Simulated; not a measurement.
# Two states of NaFeH$_{4}$

```
CELL_PARAMETERS angstrom
-0.02375 4.99734 -0.07380
4.92612 -0.02375 -0.08350
2.54553 2.57018 -5.67452
ATOMIC_POSITIONS crystal
Fe 0.49476 0.50627 0.00121
Fe 0.24955 0.74382 0.49871
H 0.31065 0.90138 0.64820
H 0.66199 0.28350 0.14895
H 0.03831 0.43836 0.65086
H 0.18573 0.57329 0.14692
H 0.44125 0.33845 0.84944
H 0.08937 0.96301 0.34759
H 0.70917 0.80699 0.85249
H 0.54931 0.68488 0.35748
Na 0.00961 0.00009 0.99906
Na 0.74736 0.25164 0.49799
```

The numbers come from plane-wave PAW DFT: PBE, 420 eV, 4×4×3 (shifted by 0, 0, 0.5 steps) k points, fermi-dirac occupations (width 0.1 eV). Nothing was relaxed.

State A: Fe1 up, Fe2 up (collinear spin). State B: Fe1 up, Fe2 down (collinear spin).

Q: Which state is lower, and how do they differ?

A: State B is lower by 20.9 meV an atom at zero smearing; in free energy at this smearing B lies -17.4 meV an atom from A.

```json
{"state": "A", "free energy (meV/atom)": "17.4", "largest moment in a small sphere (μB)": "2.02", "net moment (μB/cell)": "3.87", "gap on mesh (eV)": "metal", "pressure (GPa)": "-3.3", "largest force (eV/Å)": "1.30"}
{"state": "B", "free energy (meV/atom)": "0.0", "largest moment in a small sphere (μB)": "2.37", "net moment (μB/cell)": "0.07", "gap on mesh (eV)": "metal", "pressure (GPa)": "-0.3", "largest force (eV/Å)": "1.35"}
```

Origin: a cell with some sites substituted, so it need not be a known compound. Caveats: the k mesh is coarse if the cell is a metal.

Of two timed runs behind this (inputs of 12 atoms), the shorter needed 29 s of wall time and the longer 73 s, on 2 threads (processor not recorded). The program was a development build.
